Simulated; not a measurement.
An input:

```yaml
crystal:
  lattice:
    - [2.4843261333, 0.0, 0.0]
    - [0.0, 2.4843261333, 0.0]
    - [0.0, 0.0, 3.7768155441]
  atoms:
    - { symbol: Fe, position: [1.0, 1.0, 0.0], spin: 1.537 }
    - { symbol: Fe, position: [0.5, 0.5, 0.5], spin: -1.537 }
hamiltonian:
  xc: pbe
  pseudopotentials:
    kind: paw
    paw:
      Fe: "pseudopotentials/Fe.paw"
basis:
  ecutwfc: 420
  fft_grid_basis: typed
kpoints:
  mp_grid: { grid: [15, 15, 10], shift: [0, 0, 0] }
magnetization:
  spin_polarized: true
scf:
  occupations: { method: fermi_dirac, width: 0.05 }
  lower_state_search: "off"
output:
  stress: true
```

Terminal output

```
Engine: dft, x86_64-unknown-linux-gnu
Pseudopotentials: kind: paw
Pseudopotential: Fe, paw, valence charge 16, recommended cutoff 420 eV (normal) 
Functional definition: PBE
  parameter kappa = 0.804
  parameter beta = 0.06672455060314922
  exchange = pbe_x(kappa = kappa, mu = beta*pi^2/3)
  correlation = pbe_c(beta = beta)
Crystal: 2 atoms, lattice volume = 23.310 Å³
Basis set: ecut = 420 eV, 461 PW (Γ)
Bands: 22, of which v1, the nominal top of the filled ones, is band 16 counted from 1 (15 counted from 0)
Symmetry: 16 space group operations
Space group: P4/mmm (ITA 123), of the structure as read, at distance tolerance 2.9e-5 Å
Magnetic group: BNS 123.350 (UNI 1010), of the structure as read, at distance tolerance 2.9e-5 Å
k-points: 216 of 2250
Non-local potential: Fe, projectors of the file, l = 0: 3, l = 1: 2, l = 2: 3, l = 3: 1
PAW form: soft (Blöchl's): semilocal exchange-correlation on the pseudo side does not see the compensation charge
PAW one-centre angular grid: Fe, 590 points (default); XC on 64 Gauss nodes
Initial density: superposition of atomic densities (chi_scale 0.1, normalization cell)
Starting moments: Σ|m| = 3.074 μB on 2 of 2 sites
Starting magnetic order: antiferromagnet; a translation exchanges its spin sublattices: spin-degenerate at every k-point
Initial wavefunctions: pseudopotential atomic-orbital guess
Functional: x = pbe(κ = 0.804, μ = 0.2195149727645171), c = pbe(β = 0.06672455060314922)
the translation (0.5, 0.5, 0.5) carries every atom to within crystal.symmetry.tolerance of an atom of its element with the starting moment reversed, but both spin channels are solved: the dense FFT box has an odd point count along it
SCF iter   1: F=—  HF=-8960.825776 eV  |F-HF|=—  |Δ(HF+E_count)|=         —  Δρ=4.97e-2 (↑4.97e-2 ↓4.97e-2)  dr2=1.24e0  dr2_m=6.65e-2  M=0.000 μB ∫|m|=2.965 μB  β_m=1.00  ethr=3.10e-3  ⟨swp⟩=4.5  Hψ=35497  notcnv=0
SCF iter   2: F=—  HF=-8960.694091 eV  |F-HF|=—  |Δ(HF+E_count)|=   1.32e-1  Δρ=2.22e-2 (↑2.22e-2 ↓2.22e-2)  dr2=1.94e-1  dr2_m=3.72e-2  M=0.000 μB ∫|m|=3.174 μB  β_m=1.00  ethr=3.10e-3  ⟨swp⟩=2.0  Hψ=15134  notcnv=0  defer=20
SCF iter   3: F=—  HF=-8960.643380 eV  |F-HF|=—  |Δ(HF+E_count)|=   5.07e-2  Δρ=9.00e-3 (↑9.00e-3 ↓8.95e-3)  dr2=1.32e-2  dr2_m=1.21e-2  M=-0.000 μB ∫|m|=3.293 μB  β_m=1.00  ethr=6.06e-4  ⟨swp⟩=2.6  Hψ=14569  notcnv=0  defer=20
SCF iter   4: F=—  HF=-8960.652456 eV  |F-HF|=—  |Δ(HF+E_count)|=   9.08e-3  Δρ=5.37e-3 (↑4.28e-3 ↓5.37e-3)  dr2=1.56e-3  dr2_m=4.39e-3  M=0.003 μB ∫|m|=3.369 μB  β_m=1.00  ethr=4.12e-5  ⟨swp⟩=2.7  Hψ=19818  notcnv=0  defer=20
SCF iter   5: F=—  HF=-8960.680193 eV  |F-HF|=—  |Δ(HF+E_count)|=   2.77e-2  Δρ=7.22e-3 (↑7.22e-3 ↓2.65e-3)  dr2=1.53e-2  dr2_m=2.89e-3  M=-0.018 μB ∫|m|=3.425 μB  β_m=1.00  ethr=4.86e-6  ⟨swp⟩=2.2  Hψ=14904  notcnv=0  defer=20
SCF iter   6: F=—  HF=-8960.698485 eV  |F-HF|=—  |Δ(HF+E_count)|=   1.83e-2  Δρ=4.01e-3 (↑4.01e-3 ↓3.12e-3)  dr2=1.53e-3  dr2_m=2.07e-3  M=-0.007 μB ∫|m|=3.470 μB  β_m=0.30  ethr=4.86e-6  ⟨swp⟩=2.0  Hψ=14411  notcnv=0  defer=20
Mixer restart at iter 6: flushing history
spin-set hold released at iteration 6 (site moments contracting): the magnetisation degrees of freedom join the quasi-Newton model from the next iteration; the mixer history was flushed
SCF iter   7: F=—  HF=-8960.713830 eV  |F-HF|=—  |Δ(HF+E_count)|=   1.53e-2  Δρ=5.22e-3 (↑3.25e-3 ↓5.22e-3)  dr2=1.79e-3  dr2_m=3.55e-3  M=0.000 μB ∫|m|=3.500 μB  β_m=0.65  ethr=4.77e-6  ⟨swp⟩=2.2  Hψ=16980  notcnv=0  defer=20
SCF iter   8: F=—  HF=-8960.815633 eV  |F-HF|=—  |Δ(HF+E_count)|=   1.02e-1  Δρ=4.63e-2 (↑4.63e-2 ↓4.16e-2)  dr2=1.93e0  dr2_m=2.57e-2  M=-0.211 μB ∫|m|=3.558 μB  β_m=0.10  ethr=4.77e-6  ⟨swp⟩=2.8  Hψ=20728  notcnv=0  defer=17  recentre
SCF iter   9: F=—  HF=-8960.725131 eV  |F-HF|=—  |Δ(HF+E_count)|=   9.05e-2  Δρ=5.91e-3 (↑3.63e-3 ↓5.91e-3)  dr2=2.17e-3  dr2_m=4.59e-3  M=0.002 μB ∫|m|=3.541 μB  β_m=0.16  ethr=4.77e-6  ⟨swp⟩=2.2  Hψ=22397  notcnv=0  defer=10
SCF iter  10: F=—  HF=-8960.734320 eV  |F-HF|=—  |Δ(HF+E_count)|=   9.19e-3  Δρ=4.02e-3 (↑4.02e-3 ↓4.02e-3)  dr2=2.08e-5  dr2_m=3.44e-3  M=-0.003 μB ∫|m|=3.629 μB  β_m=0.28  ethr=4.77e-6  ⟨swp⟩=2.0  Hψ=18732  notcnv=0  defer=10
SCF iter  11: F=—  HF=-8960.735648 eV  |F-HF|=—  |Δ(HF+E_count)|=   1.33e-3  Δρ=6.06e-4 (↑5.14e-4 ↓6.06e-4)  dr2=2.57e-5  dr2_m=5.87e-5  M=-0.002 μB ∫|m|=3.723 μB  β_m=0.55  ethr=6.50e-8  ⟨swp⟩=3.0  Hψ=21005  notcnv=0  defer=10
SCF iter  12: F=—  HF=-8960.735720 eV  |F-HF|=—  |Δ(HF+E_count)|=   7.18e-5  Δρ=2.81e-4 (↑2.81e-4 ↓2.81e-4)  dr2=3.73e-6  dr2_m=1.57e-5  M=-0.002 μB ∫|m|=3.719 μB  β_m=0.77  ethr=6.50e-8  ⟨swp⟩=2.3  Hψ=13285  notcnv=0  defer=10
SCF iter  13: F=—  HF=-8960.735753 eV  |F-HF|=—  |Δ(HF+E_count)|=   3.30e-5  Δρ=1.40e-4 (↑1.13e-4 ↓1.40e-4)  dr2=9.66e-6  dr2_m=9.85e-7  M=-0.001 μB ∫|m|=3.721 μB  β_m=0.73  ethr=1.17e-8  ⟨swp⟩=2.0  Hψ=16504  notcnv=0  defer=10
SCF iter  14: F=—  HF=-8960.735753 eV  |F-HF|=—  |Δ(HF+E_count)|=   2.18e-7  Δρ=5.18e-5 (↑3.48e-5 ↓5.18e-5)  dr2=9.28e-7  dr2_m=1.66e-7  M=-0.001 μB ∫|m|=3.721 μB  β_m=0.79  ethr=1.17e-8  ⟨swp⟩=2.3  Hψ=13928  notcnv=0  defer=10
SCF iter  15: F=—  HF=-8960.735753 eV  |F-HF|=—  |Δ(HF+E_count)|=   4.36e-8  Δρ=3.74e-5 (↑3.74e-5 ↓2.47e-5)  dr2=5.58e-7  dr2_m=7.78e-8  M=-0.001 μB ∫|m|=3.721 μB  β_m=0.74  ethr=2.90e-9  ⟨swp⟩=2.1  Hψ=12809  notcnv=0  defer=10
SCF iter  16: F=-8960.735753 eV  HF=-8960.735753 eV  |F-HF|=2.28e-8  |Δ(HF+E_count)|=   3.63e-8  Δρ=1.26e-5 (↑9.55e-6 ↓1.26e-5)  dr2=2.93e-8  dr2_m=1.94e-8  M=-0.001 μB ∫|m|=3.721 μB  ethr=3.13e-10  ⟨swp⟩=3.0  Hψ=32020  notcnv=0
SCF 1 converged in 16 iterations: F = -8960.735753 eV  dr2 = 2.93e-8
SCF converged after 16 iterations
Magnetization: -0.0005 μB (15.9997 up, 16.0003 down)
Absolute magnetization: 3.7213 μB (∫|ρ↑−ρ↓|, with the PAW one-centre terms)
Spin contamination: 1.4392 ħ² per cell (⟨S²⟩ above its minimum at these occupations)
Per-site moments (μB) at R_I (Å): [(1.7947208833936954, 1.0247845299862501), (-1.795292129325855, 1.0247845299862501)]
Free energy (F): -8960.735753 eV
Harris-Foulkes:  -8960.735753 eV  (|F-HF|=2.28e-8)
Internal energy: -8960.715229 eV  (E = F + TS)
E sigma→0 (E₀):  -8960.725491 eV
Entropy (-TS):   -0.020524 eV (-10.262 meV/atom)
Fermi energy:    18.244629 eV
--- Per-component energies (eV) ---
  E_band       = -444.499561
  E_kinetic    = 699.598125
  E_local      = -4185.353968  (includes V_loc(G=0)·N_el)
  E_nonlocal   = 433.647562
  E_hartree    = 1752.589530
  E_xc         = -235.626278
  E_vxc        = -303.406577  (∫ρ·V_xc dr)
  E_paw        = -2730.142246  (= ΣΔE_a)
  E_vpaw       = -594.168737  (= ΣTr[D̂ρ^β])
  E_aug_tail   = 0.001513  (compensation charges beyond the density's cutoff)
  E_ewald      = -4695.429467
  E_smearing   = -0.020524  (= −TS)
  E_closure    = 0.000000  (closes the sum)
  Σ components = -8960.735753   (vs F -8960.735753, Δ=0.00e0)
--- Stress (GPa, compression-positive) ---
      -14.079523       0.000000       0.000000
        0.000000     -14.079523       0.000000
        0.000000       0.000000      -9.949432
  P = ⅓ Tr σ = -12.7028 GPa (-127.028 kbar)
```

Command:

```sh
dft run input.yaml --threads 1 --pin off --max-ram 3584MiB --backend cpu --events-out ev --progress --plain --runs-dir out
```

On 1 thread of Intel(R) Xeon(R) Platinum 8259CL CPU @ 2.50GHz (Skylake/Cascade Lake) (shared host) this took about 39 s of wall time and 32 s of CPU time.
